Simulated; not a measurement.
The calculation used DFT PBE, scalar-relativistic, plane waves, PAW. Settings: cutoff 420 eV, Γ-centred meshes spaced at most about 0.3 Å⁻¹, and about 0.25 Å⁻¹ or finer for metals (2π included), Gaussian smearing. No spin polarisation.

All energies are static (0 K, no zero-point motion).

Task: Order these relaxed structures of In3As by energy, lowest first, with the energy over the lowest of them.
A.

```cif
data_structure
_symmetry_space_group_name_H-M 'P6_3/mmc'
_symmetry_Int_Tables_number 194
_cell_length_a 5.1817
_cell_length_b 5.1817
_cell_length_c 9.4531
_cell_angle_alpha 90.000
_cell_angle_beta 90.000
_cell_angle_gamma 120.000
_cell_volume 219.81
loop_
_atom_site_label
_atom_site_type_symbol
_atom_site_symmetry_multiplicity
_atom_site_Wyckoff_symbol
_atom_site_fract_x
_atom_site_fract_y
_atom_site_fract_z
_atom_site_occupancy
In1 In 2 b 0.00000 0.00000 0.25000 1
In2 In 4 f 0.33333 0.66667 0.57144 1
As1 As 2 c 0.33333 0.66667 0.25000 1
```

B.

```cif
data_structure
_symmetry_space_group_name_H-M 'Pm-3m'
_symmetry_Int_Tables_number 221
_cell_length_a 4.6845
_cell_length_b 4.6845
_cell_length_c 4.6845
_cell_angle_alpha 90.000
_cell_angle_beta 90.000
_cell_angle_gamma 90.000
_cell_volume 102.80
loop_
_atom_site_label
_atom_site_type_symbol
_atom_site_symmetry_multiplicity
_atom_site_Wyckoff_symbol
_atom_site_fract_x
_atom_site_fract_y
_atom_site_fract_z
_atom_site_occupancy
In1 In 3 c 0.00000 0.50000 0.50000 1
As1 As 1 a 0.00000 0.00000 0.00000 1
```

C.

```cif
data_structure
_symmetry_space_group_name_H-M 'P6_3/mmc'
_symmetry_Int_Tables_number 194
_cell_length_a 6.8121
_cell_length_b 6.8121
_cell_length_c 5.1566
_cell_angle_alpha 90.000
_cell_angle_beta 90.000
_cell_angle_gamma 120.000
_cell_volume 207.23
loop_
_atom_site_label
_atom_site_type_symbol
_atom_site_symmetry_multiplicity
_atom_site_Wyckoff_symbol
_atom_site_fract_x
_atom_site_fract_y
_atom_site_fract_z
_atom_site_occupancy
In1 In 6 h 0.82809 0.65618 0.25000 1
As1 As 2 c 0.33333 0.66667 0.25000 1
```

D.

```cif
data_structure
_symmetry_space_group_name_H-M 'I4/mmm'
_symmetry_Int_Tables_number 139
_cell_length_a 5.5564
_cell_length_b 5.5564
_cell_length_c 6.6394
_cell_angle_alpha 90.000
_cell_angle_beta 90.000
_cell_angle_gamma 90.000
_cell_volume 204.98
loop_
_atom_site_label
_atom_site_type_symbol
_atom_site_symmetry_multiplicity
_atom_site_Wyckoff_symbol
_atom_site_fract_x
_atom_site_fract_y
_atom_site_fract_z
_atom_site_occupancy
In1 In 2 b 0.00000 0.00000 0.50000 1
In2 In 4 d 0.00000 0.50000 0.25000 1
As1 As 2 a 0.00000 0.00000 0.00000 1
```

Result: C (0 meV/atom), B (23 meV/atom), D (38 meV/atom), A (57 meV/atom). Forms: C Ni3Sn (D0_19) type, P6_3/mmc; B Cu3Au (L1_2) type, Pm-3m; D I4/mmm; A Na3As type, P6_3/mmc. Counting In atoms around As (those within 1.25 times the shortest such distance or 1.15 times the sum of covalent radii; a plus sign parts nearer from farther groups; the shortest distance is added where it is long for a bond): C has As 12 from 3.2 Å; B has As 12 from 3.3 Å; D has As 10+4 from 3.2 Å; A has As 5+6. Origin: A, C and D, invented; B, reached from a Materials Project cell. Even the lowest of the cells shown lies +0.06 eV/atom against the elements.

The k mesh leaves some 4 meV/atom of noise in the energy of each metallic cell. Cells relaxed within their symmetry can be saddle points. Some structure types and database cells were kept out of the candidates from the start, so a known form may be missing.
